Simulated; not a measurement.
Single points with PBE, PAW, spin-restricted, at the geometries given.

Problem. Rank them by band gap on the k mesh, smallest first (a metal counts as zero).
A.
CaGa (420 eV, 4×4×5 mesh on the cell that ran, as a rule the primitive one, fermi-dirac 0.1 eV)
```
CELL_PARAMETERS angstrom
4.57442 -0.05126 -0.04266
2.34747 -5.40417 0.01528
0.03736 0.02727 -4.06291
ATOMIC_POSITIONS crystal
Ga 0.34336 0.21070 0.78878
Ga 0.52212 0.87717 0.23918
Ca 0.12711 0.74101 0.72263
Ca 0.83189 0.29897 0.30107
```
B.
Cs2HfCl6 (420 eV, 4×4×4 mesh on the cell that ran, as a rule the primitive one, cold 0.0474 eV)
```
Hf Cs Cl
1.0
     0.00000    5.30915    5.30915
     5.30915    0.00000    5.30915
     5.30915    5.30915    0.00000
Hf Cs Cl
1 2 6
Cartesian
  0.0000 0.0000 0.0000
  2.6546 2.6546 2.6546
  7.9637 7.9637 7.9637
  2.4953 5.3092 5.3092
  5.3092 2.4953 5.3092
  8.1230 5.3092 5.3092
  5.3092 8.1230 5.3092
  5.3092 5.3092 2.4953
  5.3092 5.3092 8.1230
```
C.
Cs2P3 (420 eV, 6×6×6 mesh on the cell that ran, as a rule the primitive one, fermi-dirac 0.1 eV)
```
Cs P
1.0
    -4.84140    0.00000    4.52453
     4.84140    0.00000    4.52453
     0.00000    7.34621    4.52453
Cs P
4 6
Cartesian
  -2.1108 0.0000 4.5245
  2.1108 0.0000 4.5245
  -2.4207 3.6731 6.7868
  2.4207 3.6731 6.7868
  0.0000 1.0799 1.8713
  0.0000 6.2663 6.3959
  0.0000 6.2663 11.7022
  0.0000 1.0799 7.1777
  0.0000 2.1759 9.0491
  0.0000 5.1703 4.5245
```

Solution. A (metal), C (0.72 eV), B (4.11 eV).

Origins: CaGa, a known structure type with other elements, at an estimated volume; Cs2P3, a known structure type with other elements, at an estimated volume; Cs2HfCl6, a known structure type with other elements, at an estimated volume. Caveats for one or more cells: the k mesh is coarse if the cell is a metal.

Timing: 3 timed runs behind this (inputs of 4 to 10 atoms) needed 53 s to 3.1 min of wall time each, on one thread (processor not recorded). The program was a development build.
